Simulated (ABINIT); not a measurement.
**InP (F-43m): third-order response**

Which lines does InP (F-43m) show in Raman and infrared spectra?

Calculated with ABINIT 10.8.3; DFT LDA, scalar-relativistic, plane waves, HGH norm-conserving pseudopotentials.

The database entry behind the starting cell differs from later determinations by our own check (0.1 to 0.3 % short, probably kX units), so it need not match the best structure at ambient conditions.

## 1. The structure

The structure is cubic, space group F-43m (No. 216). Conventional cell: a = 5.861 Å, b = 5.861 Å, c = 5.861 Å, α = 90.00°, β = 90.00°, γ = 90.00°. Nearest to In lie 4 P at 2.54 Å. P has 4 In at 2.54 Å nearest. Farther neighbours are not listed.

## 2. A probe with smearing

A first run with smearing and empty bands tells whether the crystal has a gap, which decides between fixed occupations and smearing later on.

Contents of probe.abi:

```
# ground state
tolvrs 1.0d-08
prtden 1
prtwf 1

# basis, mesh and filling
ecut 24.0
ixc 7
ngkpt 6 6 6
nshiftk 1
shiftk 0.0 0.0 0.0
istwfk *1
occopt 7
tsmear 0.005
nband 9
nstep 100
diemac 9.0
prtebands 0
prtgsr 0

# cell and atoms
acell 3*1.0 Angstrom
rprim 
    0.0 2.9305 2.9305
    2.9305 0.0 2.9305
    2.9305 2.9305 0.0
ntypat 2
znucl 49 15
natom 2
typat 1 2
xred 
    0.0 0.0 0.0
    0.25 0.25 0.25
pp_dirpath "./pseudo"
pseudos "In.hgh, P.hgh"
```

Run with:

```sh
$ OMP_NUM_THREADS=1 mpirun -n 2 abinit probe.abi > probe.log
```

Numbers of over 12 decimals in the logs are rounded to 6 here.

probe.abo, the main output file:

```text
[banners, grids, parts of the stress and lines that vanish by symmetry left out]
- input  file    -> probe.abi
- output file    -> probe.abo
- root for input  files -> probei
[...]
Symmetries : space group F-4 3 m (#216); Bravais cF (face-center cubic)
[...]
mpw =        1932          nfft =       46656          nkpt =          16
[...]
== DATASET  1 ==================================================================
[...]
cutoff_energies: {ecut:  24.0, pawecutdg:  -1.0, }
[...]
Exchange-correlation functional for the present dataset will be:
  LDA: Perdew-Wang 92 LSD fit to Ceperley-Alder data - ixc=7
[...]
ETOT  1  -8.676831    -8.677E+00 1.743E-02 1.377E+02
 ETOT  2  -8.702840    -2.601E-02 5.607E-04 1.191E+01
 ETOT  3  -8.704991    -2.151E-03 1.183E-04 1.088E+00
 ETOT  4  -8.705133    -1.412E-04 8.312E-04 9.054E-03
 ETOT  5  -8.705133    -8.268E-07 1.307E-06 9.836E-05
 ETOT  6  -8.705133    -1.171E-08 7.268E-06 4.605E-07
 ETOT  7  -8.705133    -4.116E-11 2.285E-08 6.106E-09
 At SCF step    7       vres2   =  6.11E-09 < tolvrs=  1.00E-08 =>converged.
[...]
sigma(1 1)=  1.51848618E-04  sigma(3 2)=  0.00000000E+00
  sigma(2 2)=  1.51848618E-04  sigma(3 1)=  0.00000000E+00
  sigma(3 3)=  1.51848618E-04  sigma(2 1)=  0.00000000E+00
[...]
convergence: {deltae: -4.116E-11, res2:  6.106E-09, residm:  2.285E-08, diffor: null, }
etotal    :  -8.70513340E+00
[...]
sigma(1 1)=  1.51848618E-04  sigma(3 2)=  0.00000000E+00
  sigma(2 2)=  1.51848618E-04  sigma(3 1)=  0.00000000E+00
  sigma(3 3)=  1.51848618E-04  sigma(2 1)=  0.00000000E+00
[...]
- sigma(1 1)=  4.46754057E+00  sigma(3 2)=  0.00000000E+00
- sigma(2 2)=  4.46754057E+00  sigma(3 1)=  0.00000000E+00
- sigma(3 3)=  4.46754057E+00  sigma(2 1)=  0.00000000E+00
[...]
fcart     -0.0000000000E+00 -0.0000000000E+00 -0.0000000000E+00
           strten      1.5184861757E-04  1.5184861757E-04  1.5184861757E-04
================================================================================

[key lines of the parts left out:]
pressure_GPa:  -4.4675E+00
```

The job ended after 4.4 s (2 MPI ranks of AMD EPYC 7B13 (Zen 3), shared host; 8.5 s of CPU time).

Numbers from this step:

| Quantity | Value |
| --- | --- |
| volume per atom | 25.17 Å³ |
| pressure | -4.468 GPa |
| gap on the k-mesh | 0.7859 eV |

A gap of 0.79 eV opens on this mesh, so the crystal is taken as an insulator; the printed pressure holds the stress of the finite basis too.

## 3. Relaxation

The harmonic expansion needs vanishing forces, and a free crystal bears no stress, so cell and atoms are brought to rest. Stress is more sensitive to the basis than forces are: the last 3 Ha under the cutoff are smoothed with ecutsm, and the cutoff is raised above that of the later runs.

Contents of relax.abi:

```
# relaxation
ionmov 2
optcell 2
dilatmx 1.08
ntime 40
tolmxf 1.0d-05
tolvrs 1.0d-14
prtwf 0
prtden 0
chksymtnons 0

# basis, mesh and filling
ecut 31.0
ecutsm 3.0
ixc 7
ngkpt 6 6 6
nshiftk 1
shiftk 0.0 0.0 0.0
istwfk *1
occopt 1
nband 4
nstep 100
diemac 9.0
prtebands 0
prtgsr 0

# cell and atoms
acell 3*1.0 Angstrom
rprim 
    0.0 2.9305 2.9305
    2.9305 0.0 2.9305
    2.9305 2.9305 0.0
ntypat 2
znucl 49 15
natom 2
typat 1 2
xred 
    0.0 0.0 0.0
    0.25 0.25 0.25
pp_dirpath "./pseudo"
pseudos "In.hgh, P.hgh"
```

Run with:

```sh
$ OMP_NUM_THREADS=1 mpirun -n 2 abinit relax.abi > relax.log
```

relax.abo, the main output file:

```text
[banners, grids, parts of the stress and lines that vanish by symmetry left out]
- input  file    -> relax.abi
- output file    -> relax.abo
- root for input  files -> relaxi
[...]
Symmetries : space group F-4 3 m (#216); Bravais cF (face-center cubic)
[...]
mpw =        3548          nfft =       91125          nkpt =          16
[...]
== DATASET  1 ==================================================================
[...]
cutoff_energies: {ecut:  31.0, pawecutdg:  -1.0, }
[...]
Exchange-correlation functional for the present dataset will be:
  LDA: Perdew-Wang 92 LSD fit to Ceperley-Alder data - ixc=7
[...]
ETOT  1  -8.674337    -8.674E+00 1.635E-02 2.811E+02
 ETOT  2  -8.702573    -2.824E-02 2.854E-05 2.692E+01
 ETOT  3  -8.705205    -2.632E-03 4.959E-05 2.047E+00
 ETOT  4  -8.705334    -1.291E-04 5.395E-06 1.732E-02
 ETOT  5  -8.705334    -6.845E-07 4.151E-07 7.405E-05
[...]
At SCF step   13       vres2   =  7.83E-15 < tolvrs=  1.00E-14 =>converged.
[...]
sigma(1 1)=  1.49326814E-04  sigma(3 2)=  0.00000000E+00
  sigma(2 2)=  1.49326814E-04  sigma(3 1)=  0.00000000E+00
  sigma(3 3)=  1.49326814E-04  sigma(2 1)=  0.00000000E+00
[...]
convergence: {deltae:  3.784E-13, res2:  7.825E-15, residm:  2.933E-13, diffor: null, }
etotal    :  -8.70533450E+00
[...]
ETOT  1  -8.705828    -8.706E+00 8.257E-05 1.270E+00
[...]
At SCF step    9       vres2   =  1.07E-15 < tolvrs=  1.00E-14 =>converged.
[...]
sigma(1 1)=  1.23964737E-04  sigma(3 2)=  0.00000000E+00
  sigma(2 2)=  1.23964737E-04  sigma(3 1)=  0.00000000E+00
  sigma(3 3)=  1.23964737E-04  sigma(2 1)=  0.00000000E+00
[...]
convergence: {deltae:  5.951E-13, res2:  1.070E-15, residm:  2.643E-18, diffor: null, }
etotal    :  -8.70595626E+00
[...]
ETOT  1  -8.704788    -8.705E+00 2.336E+00 2.415E+01
[...]
At SCF step   10       vres2   =  1.69E-16 < tolvrs=  1.00E-14 =>converged.
[...]
sigma(1 1)= -1.55029836E-05  sigma(3 2)=  0.00000000E+00
  sigma(2 2)= -1.55029836E-05  sigma(3 1)=  0.00000000E+00
  sigma(3 3)= -1.55029836E-05  sigma(2 1)=  0.00000000E+00
[...]
convergence: {deltae:  6.573E-14, res2:  1.690E-16, residm:  2.160E-20, diffor: null, }
etotal    :  -8.70712541E+00
[...]
ETOT  1  -8.707113    -8.707E+00 5.880E-10 2.803E-01
[...]
At SCF step    9       vres2   =  3.93E-16 < tolvrs=  1.00E-14 =>converged.
[...]
sigma(1 1)=  1.24514560E-06  sigma(3 2)=  0.00000000E+00
  sigma(2 2)=  1.24514560E-06  sigma(3 1)=  0.00000000E+00
  sigma(3 3)=  1.24514560E-06  sigma(2 1)=  0.00000000E+00
[...]
convergence: {deltae:  7.994E-14, res2:  3.927E-16, residm:  3.137E-20, diffor: null, }
etotal    :  -8.70714008E+00
[...]
ETOT  1  -8.707140    -8.707E+00 1.191E-10 1.561E-03
[...]
ETOT  7  -8.707140     1.403E-13 8.461E-19 5.077E-14
 ETOT  8  -8.707140    -3.393E-13 2.003E-20 2.518E-16
 At SCF step    8       vres2   =  2.52E-16 < tolvrs=  1.00E-14 =>converged.
[...]
sigma(1 1)=  1.04741284E-08  sigma(3 2)=  0.00000000E+00
  sigma(2 2)=  1.04741284E-08  sigma(3 1)=  0.00000000E+00
  sigma(3 3)=  1.04741284E-08  sigma(2 1)=  0.00000000E+00
[...]
convergence: {deltae: -3.393E-13, res2:  2.518E-16, residm:  2.003E-20, diffor: null, }
etotal    :  -8.70714018E+00
[...]
At Broyd/MD step   5, gradients are converged :
[...]
sigma(1 1)=  1.04741284E-08  sigma(3 2)=  0.00000000E+00
  sigma(2 2)=  1.04741284E-08  sigma(3 1)=  0.00000000E+00
  sigma(3 3)=  1.04741284E-08  sigma(2 1)=  0.00000000E+00
[...]
- sigma(1 1)=  3.08159497E-04  sigma(3 2)=  0.00000000E+00
- sigma(2 2)=  3.08159497E-04  sigma(3 1)=  0.00000000E+00
- sigma(3 3)=  3.08159497E-04  sigma(2 1)=  0.00000000E+00
[...]
fcart     -0.0000000000E+00 -0.0000000000E+00 -0.0000000000E+00
           strten      1.0474128419E-08  1.0474128418E-08  1.0474128418E-08
================================================================================

[key lines of the parts left out:]
pressure_GPa:  -3.0816E-04
Total energy (etotal) [Ha]= -8.70714017586799E+00
```

Run time: 17 s. Hardware: 2 MPI ranks.

Relaxation path:

| step | energy less that of the first step (eV) | largest force (eV/Å) | volume (Å³) |
| --- | --- | --- | --- |
| 1 | 0.0000 | 0.0000 | 50.33 |
| 2 | -0.0169 | 0.0000 | 49.66 |
| 3 | -0.0487 | 0.0000 | 46.69 |
| 4 | -0.0491 | 0.0000 | 46.99 |
| 5 | -0.0491 | 0.0000 | 46.97 |

```
conventional cell, symmetrised  before  after  change
                         a (Å)   5.861  5.727  -2.3 %
                         b (Å)   5.861  5.727  -2.3 %
                         c (Å)   5.861  5.727  -2.3 %
              volume (Å³/atom)   25.17  23.49  -6.7 %
```

The relaxed structure:

```cif
data_structure
_symmetry_space_group_name_H-M 'P 1'
_symmetry_Int_Tables_number 1
_cell_length_a 4.0499
_cell_length_b 4.0499
_cell_length_c 4.0499
_cell_angle_alpha 60.000
_cell_angle_beta 60.000
_cell_angle_gamma 60.000
_cell_volume 46.97
loop_
_atom_site_label
_atom_site_type_symbol
_atom_site_fract_x
_atom_site_fract_y
_atom_site_fract_z
_atom_site_occupancy
In1 In 0.00000 0.00000 0.00000 1
P2 P 0.25000 0.25000 0.25000 1
```

Read from the output:

```yaml
volume_per_atom: 23.49 Å³
pressure: -3.08e-4 GPa
```

The volume changes by -6.7 % in this run and stands -6.7 % from the first cell.

## 4. Ground state

The response is built on these wavefunctions, so the potential is converged far more tightly than an energy would need. The mesh is shifted off Γ, since shifted meshes converge sums over the zone faster.

Contents of gs.abi:

```
# ground state
tolvrs 1.0d-16
prtden 1
prtwf 1

# basis, mesh and filling
ecut 24.0
ixc 7
ngkpt 6 6 6
nshiftk 4
shiftk 
    0.5 0.5 0.5
    0.5 0.0 0.0
    0.0 0.5 0.0
    0.0 0.0 0.5
istwfk *1
occopt 1
nband 4
nstep 100
diemac 9.0
prtebands 0
prtgsr 0

# cell and atoms
acell 3*1.0 Angstrom
rprim 
    0.0 2.863732959 2.863732959
    2.863732959 0.0 2.863732959
    2.863732959 2.863732959 0.0
ntypat 2
znucl 49 15
natom 2
typat 1 2
xred 
    0.0 0.0 0.0
    0.25 0.25 0.25
pp_dirpath "./pseudo"
pseudos "In.hgh, P.hgh"
```

Run with:

```sh
$ OMP_NUM_THREADS=1 mpirun -n 2 abinit gs.abi > gs.log
```

gs.abo, the main output file:

```text
[banners, grids, parts of the stress and lines that vanish by symmetry left out]
- input  file    -> gs.abi
- output file    -> gs.abo
- root for input  files -> gsi
[...]
Symmetries : space group F-4 3 m (#216); Bravais cF (face-center cubic)
[...]
mpw =        1810          nfft =       46656          nkpt =          28
[...]
== DATASET  1 ==================================================================
[...]
cutoff_energies: {ecut:  24.0, pawecutdg:  -1.0, }
[...]
Exchange-correlation functional for the present dataset will be:
  LDA: Perdew-Wang 92 LSD fit to Ceperley-Alder data - ixc=7
[...]
ETOT  1  -8.676918    -8.677E+00 1.976E-02 1.542E+02
 ETOT  2  -8.705162    -2.824E-02 1.565E-05 1.205E+01
 ETOT  3  -8.707302    -2.140E-03 3.477E-05 9.325E-01
 ETOT  4  -8.707414    -1.116E-04 7.681E-07 6.852E-03
 ETOT  5  -8.707415    -5.778E-07 5.795E-09 4.637E-05
[...]
ETOT 11  -8.707415    -5.151E-13 4.115E-18 8.155E-16
 ETOT 12  -8.707415     2.487E-14 1.503E-19 1.280E-18
 At SCF step   12       vres2   =  1.28E-18 < tolvrs=  1.00E-16 =>converged.
[...]
sigma(1 1)=  2.66906451E-06  sigma(3 2)=  0.00000000E+00
  sigma(2 2)=  2.66906451E-06  sigma(3 1)=  0.00000000E+00
  sigma(3 3)=  2.66906451E-06  sigma(2 1)=  0.00000000E+00
[...]
convergence: {deltae:  2.487E-14, res2:  1.280E-18, residm:  1.503E-19, diffor: null, }
etotal    :  -8.70741455E+00
[...]
sigma(1 1)=  2.66906451E-06  sigma(3 2)=  0.00000000E+00
  sigma(2 2)=  2.66906451E-06  sigma(3 1)=  0.00000000E+00
  sigma(3 3)=  2.66906451E-06  sigma(2 1)=  0.00000000E+00
[...]
- sigma(1 1)=  7.85265889E-02  sigma(3 2)=  0.00000000E+00
- sigma(2 2)=  7.85265889E-02  sigma(3 1)=  0.00000000E+00
- sigma(3 3)=  7.85265889E-02  sigma(2 1)=  0.00000000E+00
[...]
fcart     -0.0000000000E+00 -0.0000000000E+00 -0.0000000000E+00
           strten      2.6690645056E-06  2.6690645056E-06  2.6690645056E-06
================================================================================

[key lines of the parts left out:]
pressure_GPa:  -7.8527E-02
```

The job ended after 5.2 s (2 MPI ranks).

This step gave:

```
pressure : -0.07853 GPa
```

The cell stands at -0.079 GPa, close enough for phonons.

## 5. Empty bands

Empty bands on the ground state's density check that the gap assumed so far is there in this cell.

Contents of gap.abi:

```
# empty bands on the ground state's density
iscf -2
getden_filepath "gso_DEN"
tolwfr 1.0d-12
nbdbuf 2
prtwf 0

# basis, mesh and filling
ecut 24.0
ixc 7
ngkpt 8 8 8
nshiftk 1
shiftk 0.0 0.0 0.0
istwfk *1
occopt 1
nband 8
nstep 100
diemac 9.0
prtebands 0
prtgsr 0

# cell and atoms
acell 3*1.0 Angstrom
rprim 
    0.0 2.863732959 2.863732959
    2.863732959 0.0 2.863732959
    2.863732959 2.863732959 0.0
ntypat 2
znucl 49 15
natom 2
typat 1 2
xred 
    0.0 0.0 0.0
    0.25 0.25 0.25
pp_dirpath "./pseudo"
pseudos "In.hgh, P.hgh"
```

Run with:

```sh
$ OMP_NUM_THREADS=1 mpirun -n 2 abinit gap.abi > gap.log
```

gap.abo, the main output file:

```text
[banners, grids, parts of the stress and lines that vanish by symmetry left out]
- input  file    -> gap.abi
- output file    -> gap.abo
- root for input  files -> gapi
[...]
Symmetries : space group F-4 3 m (#216); Bravais cF (face-center cubic)
[...]
mpw =        1812          nfft =       46656          nkpt =          29
[...]
== DATASET  1 ==================================================================
[...]
cutoff_energies: {ecut:  24.0, pawecutdg:  -1.0, }
[...]
Exchange-correlation functional for the present dataset will be:
  LDA: Perdew-Wang 92 LSD fit to Ceperley-Alder data - ixc=7
[...]
-outvars: echo values of variables after computation
            acell      1.8897261259E+00  1.8897261259E+00  1.8897261259E+00 Bohr
================================================================================
```

Elapsed: 4.3 s, on 2 MPI ranks; 8.2 s of CPU time.

Read from the output:

| Item | Value |
| --- | --- |
| gap on the k-mesh | 1.241 eV |

In this cell the gap on the mesh is 1.2 eV, direct, so fixed occupations hold.

(Continued in part 2 of 2.)

[Host names and launcher messages were left out of these logs when they were recorded.]

[Logs are printed without paths, hosts, clocks, repeated set-up lines and the standing remarks that a program may print on its own settings, such as how far it seeks lower states.]

[Hosts, paths, dates, database ids (printed as entryN), source tags and the programs' standing remarks are cut or masked in the printed files.]
